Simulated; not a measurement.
# Two self-consistent states of NiO, rocksalt type

Aim: solve NiO, rocksalt type (a known structure type filled with other elements, at an estimated volume) from each of its saved states, at one geometry and mesh, and see which is lowest and how they differ.

Computed, not measured: unnamed code, DFT, PBE, with U_eff = 4.26 eV on Ni d, plane waves, PAW.

### 1 The structure

It takes space group Fm-3m (No. 225, cubic). Conventional cell: a = 4.086 Å, b = 4.086 Å, c = 4.086 Å, α = 90.00°, β = 90.00°, γ = 90.00°. Ni (site symmetry m-3m) has 6 O at 2.04 Å as nearest neighbours. O (site symmetry m-3m) is surrounded by 6 Ni at 2.04 Å.

Coordinates:

```
Ni O
1.0
     4.08616    2.04308    2.04308
     2.04308    4.08616    2.04308
     2.04308    2.04308    4.08616
Ni O
2 2
Direct
  0.00000 0.00000 0.00000
  0.50000 0.50000 0.50000
  0.25000 0.25000 0.25000
  0.75000 0.75000 0.75000
```

The states: A, no atom with a moment over 0.3 μB (no spin polarisation); B, Ni1 up, Ni2 down (collinear spin). Each run reads its own saved solution as saved_state.

### 2 Run from state A

Contents of input.yaml:

```yaml
crystal:
  lattice:
    - [4.08615704, 2.04307852, 2.04307852]
    - [2.04307852, 4.08615704, 2.04307852]
    - [2.04307852, 2.04307852, 4.08615704]
  atoms:
    - { symbol: Ni, position: [0.0, 0.0, 0.0] }
    - { symbol: Ni, position: [0.5, 0.5, 0.5] }
    - { symbol: O, position: [0.25, 0.25, 0.25] }
    - { symbol: O, position: [0.75, 0.75, 0.75] }
kpoints:
  mp_grid: { grid: [7, 7, 7], shift: [0, 0, 0] }
magnetization:
  spin_polarized: false
scf:
  occupations: { method: fermi_dirac }
  lower_state_search: "off"
  max_iter: 200
hamiltonian:
  pseudopotentials: { kind: paw }
  xc: pbe
  hubbard:
    sites: [{ species: Ni, l: d, u_eff: 4.26 }]
    projectors: all-electron-ortho-atomic
basis:
  ecutwfc: 420
  fft_grid_basis: typed
output:
  forces: true
  stress: true
  eigenvalues: true
  bader: true
  populations: true
  elf: true
  write_potential: true
  volumetric_format: npy
  dos:
    e_range: [-12, 8]
    de: 0.05
    projected: { site_lists: { Ni: [Ni], O: [O] } }
checkpoint:
  read: saved_state
```

Standard output, shortened:

```text
Warning: checkpoint.read: basis.xc_grid differs: saved 1, current 2 (points along each axis for each point of the dense box; where the key is left out runs that use forces, runs that use the stress, dielectric runs by a finite field, finite-displacement phonons, runs of [...]
Warning: RAYON_NUM_THREADS=1 ignored (pool sized by the plan → 1); use --threads N
Ni: projections on atomic orbitals take those of the free atom [Ne] 3s2 3p6 3d8 4s2, of charge +0.00 (hamiltonian.pseudopotentials.projection_atoms); the dataset's partial waves leave at most 1.6e-6 of an orbital's norm unspanned inside its sphere
O: projections on atomic orbitals take those of the free atom [He] 2s2 2p4, of charge +0.00 (hamiltonian.pseudopotentials.projection_atoms); the dataset's partial waves leave at most 1.9e-8 of an orbital's norm unspanned inside its sphere
[...]
Pseudopotentials: kind: paw
Pseudopotential: Ni, paw, valence charge 18, recommended cutoff 420 eV (normal), Ni.paw
Pseudopotential: O, paw, valence charge 6, recommended cutoff 420 eV (normal), O.paw
Functional definition: PBE
[...]
Crystal: 4 atoms, lattice volume = 34.113 Å³
Basis set: ecut = 420 eV, 663 PW (Γ), exchange–correlation on 72×72×72 points (8 copies of the dense FFT grid, shifted against one another)
Bands: 29, of which v1, the nominal top of the filled ones, is band 24 counted from 1 (23 counted from 0)
Symmetry: 24 space group operations
Space group: Fm-3m (ITA 225), of the structure as read, at distance tolerance 3.2e-5 Å
k-points: 44 of 343
[...]
SCF iter   1: F=—  HF=-12806.688811 eV  |F-HF|=—  |Δ(HF+E_count)|=         —  Δρ=3.58e-2  dr2=2.56e-2  ethr=5.35e-5  ⟨swp⟩=1.1  Hψ=5853  notcnv=0
[...]
SCF iter   8: F=-12807.061035 eV  HF=-12807.061035 eV  |F-HF|=2.62e-9  |Δ(HF+E_count)|=   4.12e-8  Δρ=6.12e-6  dr2=8.21e-9  ethr=2.08e-10  ⟨swp⟩=7.9  Hψ=8311  notcnv=0
the search or the solves at the SCF's close seem to have found levels that the self-consistency loop had missed (the run counts 1). By its estimate they hold under 1e-12 electrons; where the run keeps them, the occupations were computed again with them
[...]
SCF converged after 8 iterations
Free energy (F): -12807.061035 eV
[...]
E sigma→0 (E₀):  -12807.008115 eV
Entropy (-TS):   -0.105840 eV (-26.460 meV/atom)
Fermi energy:    15.549385 eV
[...]
--- Forces (eV/Å), atoms counted from 1 ---
  atom   1  Ni     0.00000000     0.00000000    -0.00000000
  atom   2  Ni     0.00000000     0.00000000    -0.00000000
  atom   3  O      0.00000000     0.00000000    -0.00000000
  atom   4  O      0.00000000     0.00000000     0.00000000
[...]
--- Stress (GPa, compression-positive) ---
       13.080557       0.173560       0.173560
        0.173560      13.080557       0.173560
        0.173560       0.173560      13.080557
  P = ⅓ Tr σ = 13.0806 GPa (130.806 kbar)
--- Band table (eV; the first three rows and the last of 44) ---
[...]
Occupation matrices written to <dir>
--- Löwdin populations: 4 sites ---
  site symbol       q [e]
     0     Ni     17.0964
     1     Ni     17.0964
     2      O      6.8076
     3      O      6.8076
  spilling = 0.004000 (of n_electrons = 48.000000)
--- Bader charges: 4 sites ---
  site symbol  charge [e]  shift [e]
     0     Ni      1.0199     0.0051
     1     Ni      1.0199     0.0051
     2      O     -1.0199     0.0051
     3      O     -1.0199     0.0051
  estimated error of the sums over rays = 3.4e-4 e
```

Wall time 17 s (1 thread of an x86-64 CPU, shared host); peak memory 0.44 GiB.

### 3 What state A looks like

States per cell by energy window, from dos.tsv and pdos.tsv (tetrahedra; eV from the Fermi level):

```
from    to  total  Ni d   O p
-8.0  -7.0   2.73  0.49  1.91
-7.0  -6.0   2.47  0.74  1.62
-6.0  -5.0   5.08  1.84  3.16
-5.0  -4.0   1.15  0.46  0.68
-4.0  -3.0   2.03  1.71  0.31
-3.0  -2.0   9.51  8.26  1.14
-2.0  -1.0   0.85  0.68  0.15
-1.0   0.0   3.60  2.89  0.51
 0.0   1.0   3.00  1.98  0.92
 1.0   2.0   0.95  0.58  0.36
 2.0   3.0   0.01  0.00  0.00
 3.0   4.0   0.08  0.00  0.01
 4.0   5.0   0.17  0.00  0.03
```

Gathered by element (positive charge: electrons given up): Löwdin charges also hold the electrons that the projection spills.

```
element  atoms  Bader charge (e)  Bader volume (Å³)  Löwdin charge (e)
     Ni      2             +1.02                8.3              +0.90
      O      2             -1.02                8.8              -0.81
```

Löwdin charges rest on a small set of atomic orbitals that misses 0.4 % of the electrons, so they need not add up to the cell's charge and can differ from Bader's even in sign.

Occupation eigenvalues of the Hubbard shells:

```
atom  shell  spin               eigenvalues
 Ni1      d  each  0.66 0.66 0.99 0.99 0.99
 Ni2      d  each  0.66 0.66 0.99 0.99 0.99
```

### 4 State B: the run

Changes to input.yaml since step 2:

```diff
@@ -6,10 +6,22 @@
   atoms:
-    - { symbol: Ni, position: [0.0, 0.0, 0.0] }
-    - { symbol: Ni, position: [0.5, 0.5, 0.5] }
+    - { symbol: Ni, position: [0.0, 0.0, 0.0], spin: 2.0 }
+    - { symbol: Ni, position: [0.5, 0.5, 0.5], spin: 2.0 }
     - { symbol: O, position: [0.25, 0.25, 0.25] }
     - { symbol: O, position: [0.75, 0.75, 0.75] }
+  symmetry: { detect: false, time_reversal: true }
 kpoints:
   mp_grid: { grid: [7, 7, 7], shift: [0, 0, 0] }
+  band_path:
+    path:
+      - [0.0, 0.0, 0.0]
+      - [0.5, 1.0, 0.5]
+      - [0.875, 1.25, 0.875]
+      - [1.125, 1.125, 0.75]
+      - [0.0, 0.0, 0.0]
+      - [1.0, 1.0, 1.0]
+      - [1.0, 1.25, 0.75]
+      - [0.5, 1.0, 0.5]
+    npoints: 8
 magnetization:
-  spin_polarized: false
+  spin_polarized: true
 scf:
```

Standard output, shortened:

```text
Warning: checkpoint.read: basis.xc_grid differs: saved 1, current 2 (points along each axis for each point of the dense box; where the key is left out runs that use forces, runs that use the stress, dielectric runs by a finite field, finite-displacement phonons, runs of [...]
Warning: RAYON_NUM_THREADS=1 ignored (pool sized by the plan → 1); use --threads N
Ni: projections on atomic orbitals take those of the free atom [Ne] 3s2 3p6 3d8 4s2, of charge +0.00 (hamiltonian.pseudopotentials.projection_atoms); the dataset's partial waves leave at most 1.6e-6 of an orbital's norm unspanned inside its sphere
O: projections on atomic orbitals take those of the free atom [He] 2s2 2p4, of charge +0.00 (hamiltonian.pseudopotentials.projection_atoms); the dataset's partial waves leave at most 1.9e-8 of an orbital's norm unspanned inside its sphere
[...]
[... 4 set-up lines as earlier in the session ...]
[...]
Crystal: 4 atoms, lattice volume = 34.113 Å³
[...]
WARN: the starting moments were not kept: 1 of 2 ended reversed and 1 kept their direction, counting a site from 0.1 of the cell's largest site moment. The largest reversed, site 1 (counted from 0, in the order of the report's site_moments_mub), started with +2.0 μB and closes at -1.6e0 [...]
Free energy (F): -12809.914744 eV
[...]
E sigma→0 (E₀):  -12809.914744 eV
Entropy (-TS):   -0.000000 eV (-0.000 meV/atom)
Fermi energy:    15.945230 eV
[...]
--- Forces (eV/Å), atoms counted from 1 ---
  atom   1  Ni     0.00000001     0.00000001     0.00000002
  atom   2  Ni    -0.00000002    -0.00000001     0.00000001
  atom   3  O      0.00004878    -0.00002199    -0.00003672
  atom   4  O     -0.00004878     0.00002199     0.00003672
[...]
--- Stress (GPa, compression-positive) ---
       24.972316      -0.185059      -0.185067
       -0.184837      24.972319      -0.184998
       -0.184833      -0.184958      24.972320
  P = ⅓ Tr σ = 24.9723 GPa (249.723 kbar)
--- Band table (eV; the first three rows and the last of 344) ---
[...]
Occupation matrices written to <dir>
--- Löwdin populations: 4 sites ---
  site symbol       q [e]    m [muB]
     0     Ni     16.8661     1.5646
     1     Ni     16.8661    -1.5646
     2      O      7.0216     0.0000
     3      O      7.0216     0.0000
  spilling = 0.004680 (of n_electrons = 48.000000)
--- Bader charges: 4 sites ---
  site symbol  charge [e]  shift [e]    m [muB]
     0     Ni      1.2132     0.0060     1.6014
     1     Ni      1.2132     0.0060    -1.6014
     2      O     -1.2132     0.0060     0.0000
     3      O     -1.2132     0.0060     0.0000
  estimated error of the sums over rays = 3.9e-4 e
```

Wall time 60 s (1 thread of an x86-64 CPU, shared host); peak memory 0.78 GiB.

### 5 What state B looks like

Counts of states in windows (eV from the Fermi level; tetrahedra), total and projected:

```
from    to  total    up  down  Ni d   O p
-9.0  -8.0   1.77  0.88  0.88  0.60  0.92
-8.0  -7.0   3.92  1.96  1.96  1.86  1.83
-7.0  -6.0   3.49  1.75  1.75  2.06  1.32
-6.0  -5.0   2.66  1.33  1.33  1.71  0.89
-5.0  -4.0   4.00  2.00  2.00  3.21  0.73
-4.0  -3.0   5.71  2.86  2.86  3.96  1.59
-3.0  -2.0   5.25  2.62  2.62  2.76  2.31
-2.0  -1.0   1.21  0.60  0.60  0.42  0.75
-1.0   0.0   0.00  0.00  0.00  0.00  0.00
 0.0   1.0   0.00  0.00  0.00  0.00  0.00
 1.0   2.0   1.30  0.65  0.65  1.04  0.15
 2.0   3.0   2.71  1.36  1.36  2.10  0.51
 3.0   4.0   0.09  0.04  0.04  0.00  0.01
 4.0   5.0   0.17  0.09  0.09  0.00  0.04
```

On the mesh the valence top lies at -1.46 eV and the conduction bottom at 1.52 eV on this scale.

By element, from the tables in the log (a charge is positive for electrons lost): Löwdin charges also hold the electrons that the projection spills.

```
element  atoms  Bader charge (e)  Bader volume (Å³)  Löwdin charge (e)  Bader moment, size (μB)
     Ni      2             +1.21                8.0              +1.13                     1.60
      O      2             -1.21                9.1              -1.02                     0.00
```

Löwdin charges rest on a small set of atomic orbitals that misses 0.5 % of the electrons, so they need not add up to the cell's charge and can differ from Bader's even in sign.

Eigenvalues of the corrected shells' occupation matrices:

```
atom  shell  spin               eigenvalues
 Ni1      d    up  0.99 0.99 1.00 1.00 1.00
 Ni1      d  down  0.19 0.19 1.00 1.00 1.00
 Ni2      d    up  0.19 0.19 1.00 1.00 1.00
 Ni2      d  down  0.99 0.99 1.00 1.00 1.00
```

The main site moments: Ni1 up, Ni2 down.

### 6 The states side by side

```
state  free energy (meV/atom)  largest site moment (μB)  size of the net moment (μB/cell)  gap (eV)  pressure (GPa)  largest force (eV/Å)  SCF cycles
    A                   713.4                         –                                 –     metal            13.1                  0.00           8
    B                     0.0                      1.58                              0.00      2.85            25.0                  0.00          14
```

What this shows: State B lies lowest, 713.4 meV per atom under state A. They differ in kind: A is a metal, B is gapped. At the same volume their pressures differ by 11.9 GPa, the state with the larger moments having the higher pressure, so it wants the larger volume. Not all runs allow spin: where it is off, the gap in energy is mostly the cost of forbidding moments, not two ends of one search.

Caveats: the k mesh is coarse for a cell without a gap; gaps of Fe, Co and Ni magnets can come out low on these datasets.
